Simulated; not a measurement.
## two structures of Na3Al: a comparison of enthalpies under pressure, step by step

Program: an electronic-structure code through its Python package.

Interactive session:
```pycon
>>> import warnings
>>> import dft as az
>>> import numpy as np
>>> FUNCTIONAL = 'PBE'
>>> CUTOFF = 260
>>> MAX_ITERATIONS = 100
>>> K_SPACING = 0.26
>>> OCCUPATIONS = 'fermi_dirac'
>>> WIDTH_EV = 0.1
>>> def reo3(A, B, a):
...     return (
...         az.Lattice.cubic(a)
...         .space_group(221)
...         .atom(A, [0, 0, 0])
...         .atom(B, [0.5, 0, 0])
...     )
...
>>> def cu3au(a_site, b_site, a):
...     return (
...         az.Lattice.cubic(a)
...         .space_group(221)
...         .atom(a_site, [0, 0, 0])
...         .atom(b_site, [0, 0.5, 0.5])
...     )
...
>>> def solve(name, crystal, pressure=0.0):
...     calc = crystal.calculation()
...     calc = calc.functional(FUNCTIONAL).basis(CUTOFF, xc_grid=3)
...     calc = calc.scf(max_iterations=MAX_ITERATIONS)
...     calc = calc.kpoints(spacing=K_SPACING)
...     calc = calc.occupations(OCCUPATIONS, width=WIDTH_EV)
...     calc = calc.relax(force_tolerance=0.03, cell=True, pressure=pressure)
...     return calc.run()
...
>>> def volume_per_atom(outcome):
...     return abs(np.linalg.det(outcome.lattice.cell_ang)) / len(outcome.lattice.sites)
...
>>> warnings.simplefilter('ignore', az.DeckWarning)
>>> phases = {}
>>> phases['ReO3'] = reo3('Al', 'Na', 5.27)
>>> phases['Cu3Au'] = cu3au('Al', 'Na', 4.83)
>>> # H = E + PV, with 1 eV per cubic angstrom equal to 160.2 GPa
>>> pressures = [0, 10, 20, 30]
>>> enthalpy, volume = {name: [] for name in phases}, {name: [] for name in phases}
>>> for p in pressures:
...     for name, crystal in phases.items():
...         o = solve(name, crystal, pressure=p)
...         volume[name].append(volume_per_atom(o))
...         enthalpy[name].append(o.report['energy_sigma0_ev'] / len(o.lattice.sites) + p * volume[name][-1] / 160.21766)
...

>>> gap = np.array(enthalpy['Cu3Au']) - np.array(enthalpy['ReO3'])
>>> rows = [(p, va, vb, 1000 * d) for p, va, vb, d in zip(pressures, volume['ReO3'], volume['Cu3Au'], gap)]
>>> print('| P (GPa) | V ReO3 (A^3/atom) | V Cu3Au (A^3/atom) | H(Cu3Au) - H(ReO3) (meV/atom) |')
| P (GPa) | V ReO3 (A^3/atom) | V Cu3Au (A^3/atom) | H(Cu3Au) - H(ReO3) (meV/atom) |
>>> print('| --- | --- | --- | --- |')
| --- | --- | --- | --- |
>>> for row in rows:
...     print(f'| {row[0]:d} | {row[1]:.3f} | {row[2]:.3f} | {row[3]:+.1f} |')
...
| 0 | 54.255 | 28.586 | -274.1 |
| 10 | 31.670 | 20.465 | -1239.7 |
| 20 | 25.787 | 17.522 | -1824.1 |
| 30 | 22.607 | 15.775 | -2294.8 |
>>> crossings = [p0 - g0 * (p1 - p0) / (g1 - g0) for p0, p1, g0, g1 in zip(pressures, pressures[1:], gap, gap[1:]) if g0 * g1 < 0]
>>> print('crossing near', [round(float(p), 1) for p in crossings], 'GPa') if crossings else print('no crossing in this range')
no crossing in this range
```

Notes:
- The settings weren't tested for convergence.
- The cutoff lies under the one recommended for these potentials.
- Under the recommended cutoff a pressure can be off by several GPa, even in sign.
- At a fixed pressure a relaxation lowers the enthalpy F + PV, while F alone can rise.
- For the metals among these phases the mesh is modest: differences between phases can be off by up to 40 meV an atom.
- Only these two structures are compared, at zero temperature and with their symmetry kept; either may be hypothetical, and another phase may be lower than both. Differences under about 40 meV an atom lie within the error of mesh and functional.
- The cells are prototypes set up for this calculation and needn't exist.
- The script silences the warnings on its input, which a real study should read.
- Timing: 100 s on 1 thread of Arm Neoverse V2, on a shared host, peak memory 0.42 GiB.

(Lines on the test bed's own set-up are left out of the output.)
